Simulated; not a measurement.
# SrPb3 in the AuCu3-type structure

Level of theory: DFT, PBEsol, scalar-relativistic, no spin polarisation; plane waves to 420 eV with PAW datasets, Γ-centred 6×6×6 mesh, 0.05 eV Gaussian smearing. The datasets are the program's generated set soft_2.

```
Sr Pb
1.0
     4.93934    0.00000    0.00000
     0.00000    4.93934    0.00000
     0.00000    0.00000    4.93934
Sr Pb
1 3
Cartesian
  0.0000 0.0000 0.0000
  0.0000 2.4697 2.4697
  2.4697 2.4697 0.0000
  2.4697 0.0000 2.4697
```

The start was a prototype's sites filled with these elements. The Crystallography Open Database lists the compound in space group P4/mmm, so this is a trial structure.

The cell has space group Pm-3m (read at 0.01 Å). In it the stress is 0.00, 0.00, 0.00, 0.00, 0.00, 0.00 GPa and the largest force component 0.000 eV/Å. Each change below starts from this cell, without further relaxation. Stress is in GPa, positive in compression, in the order xx, yy, zz, yz, xz, xy; energies are counted from the cell above and are free energies with the smearing's entropy, which match forces and stress in a metal.

Q: One atom was moved along a Cartesian axis, and these forces appeared. Which atom, and about how far?
```tsv
atom	Fx (eV/Å)	Fy	Fz
Sr1	-0.809	0.000	0.000
Pb2	-0.092	0.000	0.000
Pb3	0.450	0.000	0.000
Pb4	0.450	0.000	0.000
```

A: Atom 1 (Sr) is moved by 0.20 Å along x; the energy changes by 80.3 meV per cell.

Q: A single strain component, atoms carried along, gave the stress 0.05, 0.05, -0.03, 0.00, 0.00, -0.58. Which component, and about how large?

A: An engineering strain of 2 % in xy; the energy changes by 4.4 meV per cell.

Scalar-relativistic only: spin–orbit splittings of the heavy atoms' levels are missing.

Cost: 3 timed runs behind this (PBEsol single point; inputs of 4 atoms) needed 5.8 to 14 s of wall time each, on 4 threads (processor not recorded). Launch command: `dft run input.yaml --threads 4 --pin off --max-ram 4096MiB --backend cpu --events-out ev --progress --plain --runs-dir out`. The program was a development build.
